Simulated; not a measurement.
# MoF3, trifluoride type: from the start to rest, part 2 of 2

The start is MoF3, trifluoride type, a known structure type filled with other elements, at an estimated volume. Where does it settle when we relax cell and atoms, and what is it like there?

DFT, PBE, with U_eff = 3.09 eV on Mo d, collinear spin, plane waves, PAW. Relaxing cell and atoms. The steps go on from the part before.

## (3) The log goes on

The log, continued:

```text
preconditioner: auto → Resta (q_TF=auto, 2.426 Å⁻¹)  ε∞=3.6  [insulator: Δε(μ)=1.980 eV  Ē_g=14.178 eV  σ=0.040 eV  W_gap=1.00  n_scr=18 (ndim 8)  ℏωp=22.9 eV  f_vac=0.324  D(μ)=0.00/eV (n_scr^D=0)  ε∞_Penn≈3.6]
spin=Collinear: Resta preconditioning applied to the charge; magnetization (m = ρ↑ − ρ↓) channel mixes plain (no charge-response kernel on spin).
SCF iter   2: F=—  HF=-7379.913109 eV  |F-HF|=—  |Δ(HF+E_count)|=   3.87e-4  Δρ=4.09e-4 (↑4.09e-4 ↓3.76e-4)  dr2=5.32e-5  dr2_m=1.61e-6  M=3.000 μB ∫|m|=3.041 μB  β_m=0.47  ethr=4.82e-7  ⟨swp⟩=2.0  Hψ=1492  notcnv=0
SCF iter   3: F=—  HF=-7379.913920 eV  |F-HF|=—  |Δ(HF+E_count)|=   8.11e-4  Δρ=1.33e-4 (↑1.33e-4 ↓1.23e-4)  dr2=6.21e-6  dr2_m=1.90e-7  M=3.000 μB ∫|m|=3.041 μB  β_m=0.59  ethr=1.52e-7  ⟨swp⟩=2.3  Hψ=1605  notcnv=0
SCF iter   4: F=—  HF=-7379.914042 eV  |F-HF|=—  |Δ(HF+E_count)|=   1.22e-4  Δρ=7.39e-6 (↑7.39e-6 ↓6.01e-6)  dr2=5.91e-8  dr2_m=1.42e-9  M=3.000 μB ∫|m|=3.041 μB  β_m=0.72  ethr=1.77e-8  ⟨swp⟩=2.2  Hψ=1513  notcnv=0
SCF iter   5: F=—  HF=-7379.914043 eV  |F-HF|=—  |Δ(HF+E_count)|=   1.41e-6  Δρ=1.26e-6 (↑1.26e-6 ↓1.22e-6)  dr2=2.18e-9  dr2_m=1.70e-10  M=3.000 μB ∫|m|=3.041 μB  β_m=0.85  ethr=1.69e-10  ⟨swp⟩=2.0  Hψ=1566  notcnv=0
SCF iter   6: F=—  HF=-7379.914043 eV  |F-HF|=—  |Δ(HF+E_count)|=   7.15e-9  Δρ=2.22e-7 (↑2.22e-7 ↓1.73e-7)  dr2=1.15e-10  dr2_m=4.29e-12  M=3.000 μB ∫|m|=3.041 μB  β_m=0.93  ethr=6.23e-12  ⟨swp⟩=2.1  Hψ=1358  notcnv=0
SCF iter   7: F=-7379.914043 eV  HF=-7379.914043 eV  |F-HF|=8.19e-12  |Δ(HF+E_count)|=  5.25e-10  Δρ=4.67e-8 (↑4.67e-8 ↓4.17e-8)  dr2=6.05e-12  dr2_m=3.71e-14  M=3.000 μB ∫|m|=3.041 μB  ethr=1.00e-12  ⟨swp⟩=6.5  Hψ=4299  notcnv=0
SCF 5 converged in 7 iterations: F = -7379.914043 eV  dr2 = 6.05e-12
relax step   5: F+E_penalty+E_count = -7379.91404343 eV  Δ(F+E_penalty+E_count) = -3.630e-2 eV  max|allowed force component| = 4.714e-30 eV/Å  Δτ_max = 0.0000 Å  P = +0.967 GPa  Ω = 70.835 Å³  stress off target by 9.67e-1 GPa  SCF on the basis re-selected at this cell (its energy is not comparable with the rows above)  (7 SCF iters)
basis re-selected at this cell: Δ(F+E_penalty+E_count) = -3.630e-2 eV, ΔP = +0.966 GPa vs the last step (what re-selecting the basis moved, of the pressure what is left beyond the Pulay correction that the steps carried, after the strain that the cell walked since its last selection, with what the two solves' SCF thresholds leave and, on support functions, any second-order correction that the steps lacked; it is no measure of the basis error at this ecutwfc). The dense FFT grid was sized anew with the basis: this SCF ran on 30×30×30 points, the steps before it on 27×27×27, so part of this shift can come from that change (see relax.cell in the input reference). This SCF's stress stands 9.67e-1 GPa from its target on what of the cell is left free (relax.cell.stress_tol is 5.00e-2 GPa) and its largest allowed force component is 4.71e-30 eV/Å (relax.f_tol is 3.00e-2 eV/Å): not within both, so this SCF does not close the relaxation
Crystal: 4 atoms, lattice volume = 71.443 Å³
Basis set: ecut = 420 eV, 1365 PW (Γ), exchange–correlation on 60×60×60 points (8 copies of the dense FFT grid, shifted against one another)
iter 1 solved again at ethr=1.71e-6 eV; its pass at ethr=3.10e-3 eV (dr2=5.98e-4 eV) is discarded
SCF iter   1: F=—  HF=-7379.914218 eV  |F-HF|=—  |Δ(HF+E_count)|=         —  Δρ=4.94e-4 (↑3.70e-4 ↓4.94e-4)  dr2=4.52e-4  dr2_m=5.32e-5  M=3.000 μB ∫|m|=3.041 μB  β_m=0.30  ethr=1.71e-6  ⟨swp⟩=2.0  Hψ=4662  notcnv=0
preconditioner: auto → Resta (q_TF=auto, 2.422 Å⁻¹)  ε∞=3.6  [insulator: Δε(μ)=1.983 eV  Ē_g=14.124 eV  σ=0.040 eV  W_gap=1.00  n_scr=18 (ndim 8)  ℏωp=22.8 eV  f_vac=0.324  D(μ)=0.00/eV (n_scr^D=0)  ε∞_Penn≈3.6]
spin=Collinear: Resta preconditioning applied to the charge; magnetization (m = ρ↑ − ρ↓) channel mixes plain (no charge-response kernel on spin).
SCF iter   2: F=—  HF=-7379.914157 eV  |F-HF|=—  |Δ(HF+E_count)|=   6.11e-5  Δρ=3.47e-4 (↑2.68e-4 ↓3.47e-4)  dr2=2.08e-4  dr2_m=3.22e-5  M=3.000 μB ∫|m|=3.041 μB  β_m=0.60  ethr=1.29e-6  ⟨swp⟩=1.1  Hψ=926  notcnv=0
SCF iter   3: F=—  HF=-7379.914110 eV  |F-HF|=—  |Δ(HF+E_count)|=   4.68e-5  Δρ=7.56e-5 (↑7.56e-5 ↓5.07e-5)  dr2=9.38e-6  dr2_m=1.37e-6  M=3.000 μB ∫|m|=3.042 μB  β_m=0.80  ethr=5.95e-7  ⟨swp⟩=2.4  Hψ=1653  notcnv=0
SCF iter   4: F=—  HF=-7379.914106 eV  |F-HF|=—  |Δ(HF+E_count)|=   3.99e-6  Δρ=1.37e-5 (↑1.21e-5 ↓1.37e-5)  dr2=7.71e-7  dr2_m=1.20e-8  M=3.000 μB ∫|m|=3.042 μB  β_m=0.90  ethr=2.68e-8  ⟨swp⟩=2.5  Hψ=1541  notcnv=0
SCF iter   5: F=—  HF=-7379.914105 eV  |F-HF|=—  |Δ(HF+E_count)|=   7.42e-7  Δρ=1.52e-5 (↑1.51e-5 ↓1.52e-5)  dr2=4.06e-7  dr2_m=2.35e-9  M=3.000 μB ∫|m|=3.042 μB  β_m=0.76  ethr=1.14e-9  ⟨swp⟩=10.2  Hψ=6159  notcnv=0
SCF iter   6: F=-7379.914105 eV  HF=-7379.914105 eV  |F-HF|=5.95e-8  |Δ(HF+E_count)|=   2.07e-7  Δρ=3.04e-6 (↑2.69e-6 ↓3.04e-6)  dr2=1.75e-8  dr2_m=3.40e-10  M=3.000 μB ∫|m|=3.042 μB  ethr=1.14e-9  ⟨swp⟩=8.8  Hψ=5708  notcnv=0
SCF 6 converged in 6 iterations: F = -7379.914105 eV  dr2 = 1.75e-8
relax step   6: F+E_penalty+E_count = -7379.91410518 eV  Δ(F+E_penalty+E_count) = -6.175e-5 eV  max|allowed force component| = 6.570e-30 eV/Å  Δτ_max = 0.0000 Å  P = +0.128 GPa  Ω = 71.443 Å³  energy of the carried Pulay correction = -2.001e-3 eV  (6 SCF iters, dr2 threshold 4.00e-7 eV, accepted)
Crystal: 4 atoms, lattice volume = 71.533 Å³
iter 1 solved again at ethr=3.76e-8 eV; its pass at ethr=3.10e-3 eV (dr2=1.31e-5 eV) is discarded
SCF iter   1: F=—  HF=-7379.913835 eV  |F-HF|=—  |Δ(HF+E_count)|=         —  Δρ=7.26e-5 (↑5.54e-5 ↓7.26e-5)  dr2=9.89e-6  dr2_m=1.13e-6  M=3.000 μB ∫|m|=3.042 μB  β_m=0.30  ethr=3.76e-8  ⟨swp⟩=2.0  Hψ=4550  notcnv=0
preconditioner: auto → Resta (q_TF=auto, 2.422 Å⁻¹)  ε∞=3.6  [insulator: Δε(μ)=1.972 eV  Ē_g=14.107 eV  σ=0.040 eV  W_gap=1.00  n_scr=18 (ndim 8)  ℏωp=22.8 eV  f_vac=0.324  D(μ)=0.00/eV (n_scr^D=0)  ε∞_Penn≈3.6]
spin=Collinear: Resta preconditioning applied to the charge; magnetization (m = ρ↑ − ρ↓) channel mixes plain (no charge-response kernel on spin).
SCF iter   2: F=—  HF=-7379.913833 eV  |F-HF|=—  |Δ(HF+E_count)|=   1.46e-6  Δρ=5.09e-5 (↑3.96e-5 ↓5.09e-5)  dr2=4.59e-6  dr2_m=6.84e-7  M=3.000 μB ∫|m|=3.042 μB  β_m=0.60  ethr=2.83e-8  ⟨swp⟩=1.1  Hψ=926  notcnv=0
SCF iter   3: F=—  HF=-7379.913832 eV  |F-HF|=—  |Δ(HF+E_count)|=   1.10e-6  Δρ=1.13e-5 (↑1.13e-5 ↓7.03e-6)  dr2=2.21e-7  dr2_m=2.86e-8  M=3.000 μB ∫|m|=3.042 μB  β_m=0.80  ethr=1.31e-8  ⟨swp⟩=2.4  Hψ=1654  notcnv=0
SCF iter   4: F=-7379.913832 eV  HF=-7379.913832 eV  |F-HF|=2.77e-8  |Δ(HF+E_count)|=   1.29e-7  Δρ=2.56e-6 (↑2.21e-6 ↓2.56e-6)  dr2=1.60e-8  dr2_m=3.75e-10  M=3.000 μB ∫|m|=3.042 μB  ethr=1.17e-10  ⟨swp⟩=8.8  Hψ=5609  notcnv=0
SCF 7 converged in 4 iterations: F = -7379.913832 eV  dr2 = 1.60e-8
relax step   7: F+E_penalty+E_count = -7379.91383190 eV  Δ(F+E_penalty+E_count) = +2.733e-4 eV  max|allowed force component| = 7.030e-30 eV/Å  Δτ_max = 0.0000 Å  P = +0.006 GPa  Ω = 71.533 Å³  energy of the carried Pulay correction = -2.312e-3 eV  (4 SCF iters, dr2 threshold 4.10e-8 eV, accepted)
iter 1 solved again at ethr=3.00e-8 eV; its pass at ethr=3.10e-3 eV (dr2=1.05e-5 eV) is discarded
SCF iter   1: F=—  HF=-7379.916155 eV  |F-HF|=—  |Δ(HF+E_count)|=         —  Δρ=5.54e-5 (↑5.54e-5 ↓4.99e-5)  dr2=1.15e-6  dr2_m=8.44e-8  M=3.000 μB ∫|m|=3.042 μB  β_m=0.30  ethr=3.00e-8  ⟨swp⟩=3.5  Hψ=7081  notcnv=0
preconditioner: auto → Resta (q_TF=auto, 2.422 Å⁻¹)  ε∞=3.6  [insulator: Δε(μ)=1.971 eV  Ē_g=14.106 eV  σ=0.040 eV  W_gap=1.00  n_scr=18 (ndim 8)  ℏωp=22.8 eV  f_vac=0.324  D(μ)=0.00/eV (n_scr^D=0)  ε∞_Penn≈3.6]
spin=Collinear: Resta preconditioning applied to the charge; magnetization (m = ρ↑ − ρ↓) channel mixes plain (no charge-response kernel on spin).
SCF iter   2: F=—  HF=-7379.916165 eV  |F-HF|=—  |Δ(HF+E_count)|=   9.84e-6  Δρ=3.46e-5 (↑3.46e-5 ↓3.06e-5)  dr2=3.63e-7  dr2_m=4.18e-8  M=3.000 μB ∫|m|=3.042 μB  β_m=0.47  ethr=3.29e-9  ⟨swp⟩=2.0  Hψ=1290  notcnv=0
SCF iter   3: F=—  HF=-7379.916175 eV  |F-HF|=—  |Δ(HF+E_count)|=   9.84e-6  Δρ=1.16e-5 (↑1.16e-5 ↓1.03e-5)  dr2=4.58e-8  dr2_m=4.56e-9  M=3.000 μB ∫|m|=3.042 μB  β_m=0.58  ethr=1.04e-9  ⟨swp⟩=2.3  Hψ=1446  notcnv=0
SCF iter   4: F=—  HF=-7379.916176 eV  |F-HF|=—  |Δ(HF+E_count)|=   1.44e-6  Δρ=5.89e-7 (↑5.89e-7 ↓5.25e-7)  dr2=1.38e-9  dr2_m=1.16e-11  M=3.000 μB ∫|m|=3.042 μB  β_m=0.78  ethr=1.31e-10  ⟨swp⟩=2.1  Hψ=1331  notcnv=0
SCF iter   5: F=—  HF=-7379.916176 eV  |F-HF|=—  |Δ(HF+E_count)|=   2.51e-9  Δρ=1.57e-7 (↑1.57e-7 ↓1.56e-7)  dr2=1.60e-10  dr2_m=7.29e-13  M=3.000 μB ∫|m|=3.042 μB  β_m=0.89  ethr=3.95e-12  ⟨swp⟩=2.2  Hψ=1350  notcnv=0
SCF iter   6: F=-7379.916176 eV  HF=-7379.916176 eV  |F-HF|=3.46e-11  |Δ(HF+E_count)|=  3.67e-10  Δρ=4.87e-8 (↑4.87e-8 ↓4.62e-8)  dr2=6.81e-12  dr2_m=3.51e-14  M=3.000 μB ∫|m|=3.042 μB  ethr=1.00e-12  ⟨swp⟩=5.5  Hψ=3744  notcnv=0
SCF 8 converged in 6 iterations: F = -7379.916176 eV  dr2 = 6.81e-12
relax step   8: F+E_penalty+E_count = -7379.91617631 eV  Δ(F+E_penalty+E_count) = -2.344e-3 eV  max|allowed force component| = 1.861e-30 eV/Å  Δτ_max = 0.0000 Å  P = +0.026 GPa  Ω = 71.533 Å³  stress off target by 2.61e-2 GPa  SCF on the basis re-selected at this cell (its energy is not comparable with the rows above)  (6 SCF iters)
basis re-selected at this cell: Δ(F+E_penalty+E_count) = -2.344e-3 eV, ΔP = +0.020 GPa vs the last step (what re-selecting the basis moved, of the pressure what is left beyond the Pulay correction that the steps carried, after the strain that the cell walked since its last selection, with what the two solves' SCF thresholds leave and, on support functions, any second-order correction that the steps lacked; it is no measure of the basis error at this ecutwfc). This SCF's stress stands 2.61e-2 GPa from its target on what of the cell is left free (relax.cell.stress_tol is 5.00e-2 GPa) and its largest allowed force component is 1.86e-30 eV/Å (relax.f_tol is 3.00e-2 eV/Å): within both
WARN: The input density's exchange-correlation potential varies sharply where the density is thin. Do not read a vacuum level from v_tot or v_xc, or from such a field of the output density. On a cell that repeats whose density bears no net charge and no dipole along the vacuum's axis use v_es (v_loc + v_h of the components); under efield.dipole_correction with no amplitude use v_es + v_field, which holds any external_charges[].barrier, or the levels of the report's work_function block, which leave it out; under a non-zero efield.amplitude the vacuum is tilted and has no level; on a cell that repeats and bears such a dipole with no correction it is tilted too, and efield.dipole_correction with no amplitude gives each side of its ramp a level where efield: is served; in a cell that repeats whose density bears a net charge (total_charge, or a fill off its count) it is curved and has none; of a slab under crystal.periodic whose density bears no net charge use v_es, which has a level on each side, short of where the two are joined; of another it falls or rises all the way out and has none; of a slab beside external_charges read slab_vacuum_level instead, which it has where they leave it neutral. The grid or the basis barely resolves most such structure, and the values can differ between equally converged runs; as a rule a tighter scf.convergence.dr2_threshold does not remove it. Where the density itself ripples (under the LDA too) a higher basis.ecutwfc lessens it. The files hold the spikes' plane waves up to the density's cutoff. Files: v_tot and the like, and their columns of v_z.tsv (output.write_potential); v_xc and the like, and their columns of v_comp_z.tsv (output.write_potential_components); where files of the output density stand in their place, no point of their own thin density is over the threshold below, and this is of outcome.potential() and, of a run that writes arrays (npy), the arrays of these names. Measured: with its Gaussian average of σ = 0.25 Å subtracted twice, the exchange-correlation potential is over 0.1 eV at 19 of the grid points where the equally averaged density (valence and model cores) is under 1e-3 e/Å³, and 2.81 eV at the most among them, at an averaged density of 9.2e-4 e/Å³. See output.write_potential in the manual, Limitations
SCF converged after 6 iterations
Magnetization: 3.0000 μB (19.0000 up, 16.0000 down)
Absolute magnetization: 3.0485 μB (∫|ρ↑−ρ↓|, with the PAW one-centre terms)
Spin contamination: 0.0050 ħ² per cell (⟨S²⟩ above its minimum at these occupations)
Per-site moments (μB) at R_I (Å): [(1.7626880739661719, 0.8561756965526657), (0.05883810546227636, 0.8561756965526657), (0.05883810546227528, 0.8561756965526657), (0.05883810546227552, 0.8561756965526657)]
Free energy (F): -7379.916176 eV
Harris-Foulkes:  -7379.916176 eV  (|F-HF|=3.46e-11)
Internal energy: -7379.916176 eV  (E = F + TS)
E sigma→0 (E₀):  -7379.916176 eV
Fermi energy:    4.835746 eV
--- Per-component energies (eV) ---
  E_band       = -439.252535
  E_kinetic    = 1054.763897
  E_local      = -4009.554193  (includes V_loc(G=0)·N_el)
  E_nonlocal   = 366.124359
  E_hartree    = 1513.075422
  E_xc         = -418.992353
  E_vxc        = -530.372540  (∫ρ·V_xc dr)
  E_hubbard    = 1.471051  (on-site DFT+U / exact-exchange correction)
  E_vhub       = -3.288313  (the Hubbard potential's part of the band-sum identity)
  E_paw        = -3804.017279  (= ΣΔE_a)
  E_vpaw       = -343.082899  (= ΣTr[D̂ρ^β])
  E_aug_tail   = 0.006213  (compensation charges beyond the density's cutoff)
  E_ewald      = -2082.793294
  E_smearing   = -0.000000  (= −TS)
  E_closure    = -0.000000  (closes the sum)
  Σ components = -7379.916176   (vs F -7379.916176, Δ=0.00e0)
--- Forces (eV/Å), atoms counted from 1 ---
  atom   1  Mo     0.00000000    -0.00000000    -0.00000000
  atom   2  F      0.00000000    -0.00000000    -0.00000000
  atom   3  F      0.00000000     0.00000000     0.00000000
  atom   4  F      0.00000000    -0.00000000     0.00000000
  max |Σ_I F_I| component: 9.70e-31 eV/Å
--- Stress (GPa, compression-positive) ---
        0.026133      -0.000000       0.000000
       -0.000000       0.026133       0.000000
        0.000000       0.000000       0.026133
  P = ⅓ Tr σ = 0.0261 GPa (0.261 kbar)
--- Band table (eV; the first three rows and the last of 40) ---
  k-point 0 ↑: bands = ["-58.4838", "-32.6244", "-32.6244", "-32.6244", "-19.9181", "-19.5961", "-19.5961", "-1.8615", "-1.8615", "-1.8615", "-0.5051", "-0.5051", "-0.5051", "-0.4181", "-0.4181", "-0.4181", "1.2584", "1.2584", "1.2584", "5.8185", "5.8185", "7.3236", "14.7052"]
  k-point 1 ↑: bands = ["-58.4835", "-32.6412", "-32.6241", "-32.6241", "-19.8766", "-19.5957", "-19.5463", "-2.3104", "-1.8557", "-1.8557", "-0.8780", "-0.8780", "-0.7052", "-0.4615", "-0.4615", "-0.4423", "1.2639", "1.8024", "1.8024", "5.8258", "6.3906", "7.7491", "13.6867"]
  k-point 2 ↑: bands = ["-58.4826", "-32.6750", "-32.6234", "-32.6234", "-19.8200", "-19.5949", "-19.4180", "-3.1784", "-1.8273", "-1.8273", "-1.4225", "-1.4225", "-0.9174", "-0.4893", "-0.4598", "-0.4598", "1.2751", "2.5945", "2.5945", "5.8403", "7.1369", "9.0059", "12.0470"]
  k-point 19 ↓: bands = ["-56.6804", "-30.7326", "-30.7326", "-30.7326", "-19.2017", "-19.2017", "-19.2017", "-3.3064", "-3.2687", "-3.2687", "-1.6350", "-1.6350", "-1.6350", "0.2497", "0.2497", "0.2497", "8.1321", "8.1321", "8.1321", "10.5390", "10.5390", "12.0546", "14.5892"]
Occupation matrices written to <dir>
--- Relaxed structure (6 steps of the walk, 6 accepted, 2 SCFs on fresh bases) ---
  F+E_penalty+E_count = -7379.91617631 eV   max|allowed force component| = 1.861e-30 eV/Å   (the final SCF, on the basis selected at the relaxed cell)
  cell:  # Å, volume = 71.5331 Å³
    - [4.151154892376561, -1.4253887765490946e-33, 0.0]
    - [-1.4895864413620026e-33, 4.151154892376561, -6.419766481290785e-35]
    - [-6.419766481290786e-35, -6.419766481290785e-35, 4.151154892376561]
  atoms:
    - { symbol: Mo, position: [4.9966877201709464e-37, -1.0930254386207936e-37, 2.498343860457266e-37] }
    - { symbol: F, position: [0.5, -4.215955264494892e-37, -2.49834386049135e-37] }
    - { symbol: F, position: [-9.993375442306749e-37, 0.5, -2.4983438603277593e-37] }
    - { symbol: F, position: [-9.99337544178874e-37, 1.0774107898141926e-36, 0.5] }
--- Löwdin populations: 4 sites ---
  site symbol       q [e]    m [muB]
     0     Mo     12.3205     2.7395
     1      F      7.5072     0.0629
     2      F      7.5072     0.0629
     3      F      7.5072     0.0629
  spilling = 0.004512 (of n_electrons = 35.000000)
--- Bader charges: 4 sites ---
  site symbol  charge [e]  shift [e]    m [muB]
     0     Mo      2.1956     0.0003     2.6388
     1      F     -0.7319     0.0001     0.1204
     2      F     -0.7319     0.0001     0.1204
     3      F     -0.7319     0.0001     0.1204
  estimated error of the sums over rays = 1.0e-4 e
```

Run time: 33 s. Hardware: 2 threads of Arm Neoverse V1, shared host; peak memory 0.38 GiB.

Relaxation path:

| step | energy from step 1 (eV/cell) | largest force component (eV/Å) | pressure (GPa) | volume (Å³) |
| --- | --- | --- | --- | --- |
| 1 | 0.0000 | 0.0000 | 11.85 | 64.72 |
| 2 | -0.1909 | 0.0000 | 1.30 | 70.04 |
| 3 | -0.1918 | 0.0000 | 0.13 | 70.75 |
| 4 | -0.1916 | 0.0000 | 0.00 | 70.84 |
| 5 | -0.2279 | 0.0000 | 0.97 | 70.84 |
| 6 | -0.2280 | 0.0000 | 0.13 | 71.44 |
| 7 | -0.2277 | 0.0000 | 0.01 | 71.53 |
| 8 | -0.2301 | 0.0000 | 0.03 | 71.53 |

Step 1 is the start. Steps 5, 8 repeat the geometry before on a plane-wave basis chosen anew for that cell, so the energy can jump there without any move; the table keeps such jumps.

| input's cell | before | after | change |
| --- | --- | --- | --- |
| a (Å) | 4.015 | 4.151 | +3.4 % |
| b (Å) | 4.015 | 4.151 | +3.4 % |
| c (Å) | 4.015 | 4.151 | +3.4 % |
| volume (Å³/atom) | 16.18 | 17.88 | +10.5 % |

## (4) Total and projected density of states

Counts of states in windows (eV from the Fermi level; tetrahedra), total and projected:

| from | to | total | up | down | F p | Mo d |
| --- | --- | --- | --- | --- | --- | --- |
| -9.0 | -8.0 | 1.18 | 0.86 | 0.32 | 0.90 | 0.21 |
| -8.0 | -7.0 | 3.72 | 2.22 | 1.51 | 2.95 | 0.65 |
| -7.0 | -6.0 | 4.56 | 2.49 | 2.06 | 3.80 | 0.68 |
| -6.0 | -5.0 | 6.39 | 2.70 | 3.69 | 6.11 | 0.24 |
| -5.0 | -4.0 | 2.16 | 0.74 | 1.41 | 2.14 | 0.00 |
| -4.0 | -3.0 | 0.18 | 0.18 | 0.00 | 0.02 | 0.16 |
| -3.0 | -2.0 | 1.17 | 1.17 | 0.00 | 0.31 | 0.84 |
| -2.0 | -1.0 | 1.64 | 1.64 | 0.00 | 0.56 | 1.03 |
| -1.0 | 0.0 | 0.00 | 0.00 | 0.00 | 0.00 | 0.00 |
| 0.0 | 1.0 | 0.00 | 0.00 | 0.00 | 0.00 | 0.00 |
| 1.0 | 2.0 | 0.72 | 0.60 | 0.12 | 0.04 | 0.60 |
| 2.0 | 3.0 | 3.48 | 0.61 | 2.87 | 0.29 | 2.98 |
| 3.0 | 4.0 | 1.85 | 0.66 | 1.20 | 0.25 | 1.26 |
| 4.0 | 5.0 | 1.24 | 0.49 | 0.75 | 0.20 | 0.62 |

On the mesh the valence top lies at -0.99 eV and the conduction bottom at 0.98 eV on this scale.

## (5) Populations, charges, moments

By element, from the tables in the log (a charge is positive for electrons lost): Löwdin charges also hold the electrons that the projection spills.

| element | atoms | Bader charge (e) | Bader volume (Å³) | Löwdin charge (e) | Bader moment, size (μB) |
| --- | --- | --- | --- | --- | --- |
| Mo | 1 | +2.20 | 13.3 | +1.68 | 2.64 |
| F | 3 | -0.73 | 16.3 | -0.51 | 0.12 |

Löwdin charges rest on a small set of atomic orbitals that misses 0.5 % of the electrons, so they need not add up to the cell's charge and can differ from Bader's even in sign.

Eigenvalues of the corrected shells' occupation matrices:

| atom | shell | spin | eigenvalues |
| --- | --- | --- | --- |
| Mo1 | d | up | 0.22 0.22 0.98 0.98 0.98 |
| Mo1 | d | down | 0.09 0.09 0.09 0.19 0.19 |

The main site moments: Mo1 up.

## (6) Fields in real space

Maps in the plane spanned by a and c at height 0.000 along b (axes of the input's cell), one cell: a runs left to right (13 points from zero), c bottom to top (13 points), 90° apart. These are the smooth PAW fields, not the true ones near the nuclei.

Valence density. Ten steps from '0' (0.01 e/Å³) to '9' (12.00 e/Å³), finer at the low end (step k begins (100^(k/10) - 1)/99 of the way up):
```
8863368863368
6642245542246
3321112211123
4321000000123
7641000000146
9852000000258
9852000000258
7641000000146
4321000000123
3321112211123
6642245542246
8863368863368
8863479974368
```

ELF. Ten even steps from '0' (0.00) to '9' (0.81):
```
7981599995189
6861289982168
1110047740011
6520002200025
9984000000489
6997200002799
6997200002799
9984000000489
6520002200025
1110047740011
6861289982168
7981599995189
3761696696167
```

Atoms within 0.2 Å of the plane, in fractions of a and c: Mo at (0.00, 0.00), F at (0.50, 1.00), F at (1.00, 0.50).

## (7) Results

This closing draws on all 2 parts.

| quantity | value |
| --- | --- |
| moves | 5 |
| energy gained | 47.9 meV/atom |
| largest move | 0.00 Å |
| space group (0.01 Å), before / after | Pm-3m / Pm-3m |
| cell | a = 4.151 Å, b = 4.151 Å, c = 4.151 Å, α = 90.00°, β = 90.00°, γ = 90.00° |
| volume | 17.88 Å³/atom (+10.5 %) |
| pressure at the end | 0.03 GPa |
| gap (mesh) | 1.97 eV, indirect |
| least direct gap | 2.78 eV |
| gap on the mesh, spin up / down | 1.97 / 6.38 eV |
| Bader charges | Mo +2.20, F -0.73 e |
| net moment | 3.00 μB per cell |
| largest moment | 2.64 μB on Mo (Bader basin) |

The volume grew by 10.5 %, and the atoms end where they began within the cell; the energy fell by 47.9 meV per atom. The run held to 48 symmetry operations, so a lower structure without them is not ruled out. There is a gap of 1.97 eV, with the least direct gap at 2.78 eV; within 0.7 eV of the edges the states project mainly on Mo d (61 %) and F p (35 %) below and Mo d (82 %) above. Spin sits on Mo (2.64 μB); with one magnetic atom in the cell, no antiferromagnetic order can form, so the run doesn't settle the real magnetic state. By Bader's partition Mo gives up most (+2.20 e) and F takes most (-0.73 e).

Limits of this run: the exchange-correlation potential is rough where the density is thin; one start, so the state may not be the lowest.
